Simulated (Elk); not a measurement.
Eigenvalues along a path: a virtual crystal with nuclear charges 78.49

```
cell (Å)
  0.0000 1.9474 1.9474
  1.9474 0.0000 1.9474
  1.9474 1.9474 0.0000
atom  nuclear charge  fractional position
  1  78.49  0.0000 0.0000 0.0000
```

The cell is a prototype at a set volume, not relaxed; it needn't be the stable phase.

Level of theory: DFT with LDA, scalar-relativistic, in Elk 11.2.3 (with local patches); a Γ-centred 17×17×17 k mesh, Fermi–Dirac smearing of 0.054 eV, R·Kmax = 7.5, lmax = 8, sphere radii Z=78.49 2.40 bohr, no spin polarisation. all-electron APW+lo with Dirac cores.

This run: fcc structure.

Fractional nuclear charges stand for the mean of neighbouring elements (virtual-crystal approximation).

Spin–orbit coupling is left out of the bands (the Dirac cores keep it), which matters for the heavy atoms. Elk's basis wasn't converged run by run.

Path points, in fractions of the reciprocal vectors: Γ (0.000, 0.000, 0.000), X (0.500, 0.000, 0.500), U (0.625, 0.250, 0.625), K (0.375, 0.375, 0.750), L (0.500, 0.500, 0.500), W (0.500, 0.250, 0.750). The distance column jumps between branches of the path. Levels in eV from the Fermi level; bands 11 to 17, counted from the lowest band of the run. The gap is zero.

```
# k(1/Å) point b11 b12 b13 b14 b15 b16 b17
0.000 Γ -10.54 -4.16 -4.16 -4.16 -2.02 -2.02 14.87
0.230 - -10.26 -4.34 -4.02 -4.02 -2.22 -1.95 15.30
0.461 - -9.47 -4.80 -3.61 -3.61 -2.72 -1.75 16.48
0.691 - -8.32 -5.40 -3.25 -2.91 -2.91 -1.44 17.80
0.922 - -7.32 -6.01 -3.17 -2.05 -2.05 -1.08 16.00
1.152 - -7.10 -6.51 -1.80 -1.09 -1.09 -0.74 13.73
1.383 - -7.28 -6.82 -0.47 -0.24 -0.24 0.34 10.32
1.613 X -7.40 -6.93 -0.38 0.11 0.11 1.64 8.57
1.803 - -7.27 -6.81 -0.85 -0.59 0.03 2.77 8.15
1.993 - -6.95 -6.42 -2.10 -1.09 -0.21 4.56 7.00
2.184 U -6.58 -5.79 -3.17 -1.70 -0.57 5.52 6.53
3.172 K -6.58 -5.79 -3.17 -1.70 -0.57 5.52 6.53
3.385 - -6.14 -5.13 -4.10 -2.32 -1.09 3.90 8.87
3.599 - -5.90 -4.78 -4.72 -2.75 -1.69 2.45 9.82
3.813 - -6.38 -5.03 -4.43 -2.97 -2.33 1.03 11.19
4.027 - -7.43 -5.05 -4.00 -2.94 -2.92 -0.32 13.21
4.241 - -8.60 -4.85 -3.73 -3.44 -2.69 -1.36 15.17
4.455 - -9.62 -4.54 -3.83 -3.80 -2.41 -1.89 16.17
4.669 - -10.30 -4.28 -4.08 -4.05 -2.13 -2.01 15.23
4.883 Γ -10.54 -4.16 -4.16 -4.16 -2.02 -2.02 14.87
5.115 - -10.25 -4.28 -4.06 -4.06 -2.08 -2.08 15.29
5.348 - -9.48 -4.50 -3.84 -3.84 -2.12 -2.12 16.01
5.581 - -8.47 -4.46 -3.78 -3.78 -1.83 -1.83 13.29
5.814 - -7.80 -3.95 -3.95 -3.56 -1.20 -1.20 10.17
6.047 - -7.64 -4.13 -4.13 -1.81 -0.60 -0.60 7.10
6.280 L -7.64 -4.21 -4.21 -0.63 -0.35 -0.35 5.49
6.470 - -7.47 -4.33 -4.07 -1.80 -0.38 0.98 5.43
6.660 - -7.01 -4.68 -3.66 -2.88 -0.47 2.56 5.31
6.850 - -6.36 -5.14 -3.76 -3.05 -0.57 4.20 5.21
7.040 - -5.67 -5.57 -4.37 -2.47 -0.52 5.34 5.86
7.230 - -5.87 -5.11 -4.75 -2.31 -0.14 5.95 7.37
7.420 W -5.98 -4.88 -4.88 -2.38 0.09 6.85 8.14
7.622 - -6.27 -5.77 -3.76 -1.99 0.09 6.44 7.01
7.824 - -6.81 -6.41 -2.44 -1.23 0.10 4.62 7.49
8.025 - -7.24 -6.80 -0.99 -0.62 0.10 2.84 8.17
8.227 X -7.40 -6.93 -0.38 0.11 0.11 1.64 8.57
```

The Elk run behind this took 50 s (wall time) on one thread of Arm Neoverse N1. The command was `OMP_NUM_THREADS=1 elk`. The host was shared, so the time is rough.
